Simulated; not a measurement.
Theory: DFT PBE, scalar-relativistic, plane waves, PAW. Settings: cutoff 420 eV, Γ-centred meshes spaced at most about 0.3 Å⁻¹, and about 0.25 Å⁻¹ or finer for metals (2π included), Gaussian smearing. No spin polarisation.

All energies are static (0 K, no zero-point motion).

Compare these two cells of Ca7Y, each relaxed at this level.

A. Space group P-4m2 (No. 115), tetragonal, a = 6.863 Å, c = 6.920 Å. Around Ca on a site of symmetry m lie 2 Ca at 3.41–3.46 Å, 4 Ca at 3.81–3.90 Å, 6 Ca at 4.15–4.33 Å and 2 Y at 4.18 Å; Ca on a site of symmetry 2mm is surrounded by 10 Ca at 3.81–3.90 Å and 2 Y at 3.84 Å; around Ca on a site of symmetry -4m2 lie 2 Y at 3.46 Å, 4 Ca at 3.84 Å and 8 Ca at 4.23 Å; Y has 2 Ca at 3.46 Å, 4 Ca at 3.84 Å and 8 Ca at 4.18 Å.

B. Space group Pm-3m (No. 221), cubic, a = 6.923 Å. Around Ca on a site of symmetry 4/mmm lie 6 Ca at 3.46 Å; Ca on a site of symmetry m-3m is surrounded by 6 Ca at 3.46 Å; Ca on a second site of symmetry 4/mmm is surrounded by 2 Y at 3.46 Å and 4 Ca at 3.46 Å; Y is surrounded by 6 Ca at 3.46 Å.

Question: Which would you expect to be lower, and how large is the difference?

Answer: A is lower, by 0.38 eV/atom. A has space group P-4m2 (No. 115), 40.7 Å³/atom and no gap on its mesh; B has space group Pm-3m (No. 221), 41.5 Å³/atom and no gap. Counting all near atoms (those within 1.25 times the shortest distance at each site; a plus sign parts nearer from farther groups; a slash parts the counts of unlike sites), A has Ca 12/2+10/2+4+8, Y 2+12 and B has Ca 6, Y 6. Even the lower one lies +0.10 eV/atom against the reference forms of the elements (uncorrected), so neither is stable at this level. Origin: A, invented, then shaken at random and relaxed again; B, invented. Shaken at random and relaxed again, B falls into A, 0.38 eV/atom lower, so it is a saddle point or a shallow minimum.

Cells without such a test can be saddle points.
